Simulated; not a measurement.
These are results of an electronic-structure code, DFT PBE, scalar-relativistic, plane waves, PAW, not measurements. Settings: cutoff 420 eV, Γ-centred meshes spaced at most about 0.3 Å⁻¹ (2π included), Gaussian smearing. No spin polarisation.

Temperature and zero-point effects are left out.

Two relaxed structures of Ga₃BAs₄:

1. Space group P-4m2 (No. 115), tetragonal, a = 3.870 Å, c = 11.220 Å. Ga on a site of symmetry 2mm has 4 As at 2.44–2.45 Å; Ga on a site of symmetry -4m2 has 4 As at 2.44 Å; B has 4 As at 2.24 Å; As on its first site is surrounded by 2 B at 2.24 Å and 2 Ga at 2.45 Å; As on its second site has 4 Ga at 2.44 Å.

2. Space group Amm2 (No. 38), orthorhombic, a = 3.893 Å, b = 7.802 Å, c = 11.102 Å. Ga on a site of symmetry m is surrounded by 4 As at 2.40–2.52 Å; Ga on a site of symmetry mm2 has 4 As at 2.40–2.47 Å; B is surrounded by 2 As at 2.16 Å and 2 As at 2.30 Å; around As on a site of symmetry mm2 lie 2 B at 2.30 Å and 2 Ga at 2.52 Å; As on a site of symmetry m has 1 B at 2.16 Å and 3 Ga at 2.46–2.47 Å; 1 more site not described.

**Question.** Which is lower in energy, and by how much?

**Answer.** Cell 1 is lower, by 4 meV/atom. Cell 1 has Ga and B ordered on zinc blende sites, space group P-4m2 (No. 115), 21.0 Å³/atom and a gap of 0.36 eV on its mesh; cell 2 has Ga and B ordered on zinc blende sites, space group Amm2 (No. 38), 21.1 Å³/atom and a gap of 0.07 eV. Both come from invented guesses. The lowest form computed isn't among them: it has Ga and B ordered on zinc blende sites, space group I-42m (No. 121), 20.8 Å³/atom and lies 64 meV/atom below the best shown.

Kohn–Sham gaps at this level usually fall short of measured ones. Cells relaxed within their symmetry can be saddle points. Some types were kept out of the candidates beforehand, so the set may lack a known form.
